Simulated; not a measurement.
**HfZrS4: competing structures**

Method: DFT PBE, scalar-relativistic, plane waves, PAW. Settings: cutoff 420 eV, Γ-centred meshes spaced at most about 0.3 Å⁻¹ (2π included), Gaussian smearing. No spin polarisation.

Formation energies are uncorrected and refer to the elements' standard structures at the same level.

These are static total energies at zero pressure. The comparison covers the computed candidates alone. No dispersion correction is applied, so the spacing and binding between layers, chains or molecules are poorly described (P-3m1, C2/m, P2/m), and this can change margins and order among such cells. These runs have no spin–orbit coupling, which can matter for Hf. Kohn–Sham gaps at this level usually fall short of measured ones. The reference form of S is held partly by dispersion forces, which this level lacks.

Invented guesses were relaxed alike, and ends that match in structure were merged. ΔE counts from the first row. Coordination counts S atoms around Hf and Zr (those within 1.25 times the shortest such distance or 1.15 times the sum of covalent radii, 1.27 where that leaves under three). The ends were matched against large subsets of the Crystallography Open Database and the Materials Project, so a missing match doesn't prove that a structure is unreported.

| # | reached from | type and space group | atoms | Å³/atom | coordination | ΔE (meV/atom) | gap on mesh (eV) | in databases | checks |
| --- | --- | --- | --- | --- | --- | --- | --- | --- | --- |
| 1 | Zr and Hf ordered on cadmium iodide sites | P-3m1 (No. 164) | 6 | 26.4 | Hf 6, Zr 6 | 0 | 1.13 | no match | no imaginary mode on a 2×2×1 q mesh |
| 2 | Zr and Hf ordered on cadmium iodide sites | C2/m (No. 12) | 6 | 26.4 | Hf 6, Zr 6 | 0 | 1.15 | no match | - |
| 3 | Zr and Hf ordered on cadmium iodide sites | P2/m (No. 10) | 6 | 26.4 | Hf 6, Zr 6 | 0 | 1.14 | no match | - |

The first two are tied within the noise. The first: Space group P-3m1 (No. 164), trigonal, a = 3.668 Å, c = 13.589 Å. Zr has 6 S at 2.57 Å; around Hf lie 6 S at 2.56 Å; around S on its first site lie 3 Hf at 2.56 Å; S on its second site has 3 Zr at 2.57 Å. Its energy over the elements is −1.572 eV/atom. It lies below the elements, which doesn't yet make it stable against other compounds or structures. An observed structure of this formula, if there is one, may be missing.

```
Zr Hf S
1.0
     3.66817    0.00000    0.00000
    -1.83408    3.17673    0.00000
     0.00000    0.00000   13.58935
Zr Hf S
1 1 4
Direct
  0.00000 0.00000 0.00000
  0.00000 0.00000 0.50000
  0.66667 0.33333 0.39410
  0.66667 0.33333 0.89283
  0.33333 0.66667 0.10717
  0.33333 0.66667 0.60590
```

The second: Space group C2/m (No. 12), monoclinic, a = 14.996 Å, b = 3.669 Å, c = 6.352 Å, β = 115.0°. Zr is surrounded by 6 S at 2.57–2.58 Å, 4 Hf at 3.67 Å and 2 Zr at 3.67 Å; Hf is surrounded by 6 S at 2.55–2.56 Å, 4 Zr at 3.67 Å and 2 Hf at 3.67 Å; S on its first site has 2 Hf at 2.56 Å and 1 Zr at 2.58 Å; S on its second site is surrounded by 1 Hf at 2.55 Å and 2 Zr at 2.57 Å. Counting S atoms around Hf and Zr, the first and the second both have Hf 6, Zr 6. Cells relaxed within their symmetry can be saddle points.
